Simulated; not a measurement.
# Which element took the place of Zn in ZnSb?

```yaml
crystal:
  lattice:
    - [0.00000, 2.82373, 2.82373]
    - [2.82373, 0.00000, 2.82373]
    - [2.82373, 2.82373, 0.00000]
  atoms:
    - { symbol: Sb, position: [0.00000, 0.00000, 0.00000] }
    - { symbol: Zn, position: [0.50000, 0.50000, 0.50000] }
```

All energies were calculated with an electronic-structure code (PBE; 420 eV; 10×10×10 Γ-centred mesh; fermi-dirac occupations of width 0.059 eV). Spin: none. Single points at fixed atoms.

Every Zn was replaced by another element on the same fractional sites, and the cell was resized from 22.51 to 28.08 Å³ an atom (10×10×10 Γ-centred mesh, fermi-dirac occupations of width 0.022 eV).

The runs give:

```tsv
quantity	ZnSb	the new compound
pressure (GPa)	0.8	2.4
formation energy (eV/atom)	0.107	0.244
```

Mean Bader charges in e: the swapped site +0.16 → +0.75; Sb -0.16 → -0.75.

Problem. Which of these is the best guess for the element put in?
A. Si
B. Al
C. Na
D. Rb

Solution. C. The compound is NaSb. Its Na site carries +0.75 e; Na has 1 outer electron, a Pauling electronegativity of 0.93 and a covalent radius of 1.66 Å, against 2, 1.65 and 1.22 Å for Zn. Rb has 1, 0.82 and 2.20 Å; Si has 4, 1.90 and 1.11 Å; Al has 3, 1.61 and 1.21 Å. Charge, size and the count of electrons narrow the choice, and this is the element that was used.

Origins: ZnSb, a known structure type with other elements put in, at an estimated volume; NaSb, a known structure type with other elements put in, at an estimated volume. An invented cell need not be a known compound.

Caveats: atoms and cells are not relaxed; pressure is positive in compression; a dash marks a value that doesn't apply or isn't given.

Timing: of two timed runs behind this (inputs of 2 atoms), the shorter took 10 s of wall time and the longer 13 s, on one thread (processor not recorded). The program was a development build.
